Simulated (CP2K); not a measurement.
Crystal: NbW.

```
Nb W
1.0
     3.78916    0.00000    0.00000
     1.89458    3.28151    0.00000
     1.89458    1.09384    3.09384
Nb W
1 1
Direct
  0.00000 0.00000 0.00000
  0.50000 0.50000 0.50000
```

The cell was built by a generator and needn't be a form met in nature.

Base run:

| Property | Result |
| --- | --- |
| Program | CP2K 2026.2 |
| Functional | PBEsol |
| Potentials or basis | POTENTIAL_UZH Nb GTH-PBE-q13, W GTH-PBE-q14; TZVP-MOLOPT-PBE-GTH basis |
| Density cutoff | 9184 eV |
| k mesh | 9 × 9 × 9 |
| Occupations | fermi-dirac, width 0.05 eV |
| Spin | no spin polarisation |

Its results: band gap on the k mesh none (metal or under the smearing width); pressure -5.0 GPa.

Problem. After a change of settings the same cell gave: band gap on the k mesh none (metal or under the smearing width); pressure -7.6 GPa. Which change was it?
A. functional from PBEsol to RPBE
B. functional from PBEsol to MS2
C. functional from PBEsol to AM05
D. functional from PBEsol to LDA

Solution. D.

LDA binds more tightly than PBEsol, so the same cell stands under less pressure.

Caveats: the potentials were made for another functional, which shifts forces and pressure; the basis of atomic orbitals isn't converged, which shifts pressures, moduli and gaps.

Not every run made on this cell is shown here.

Timing: 7 timed runs behind this (inputs of 2 atoms) took 1.7 to 4.6 min of wall time each (median 1.9 min), on one thread of Intel Xeon 6975P-C (Granite Rapids). Launch command: `OMP_NUM_THREADS=1 cp2k.psmp -i nbw_charges.inp -o nbw_charges.out`. The hosts were shared, so the times are rough.
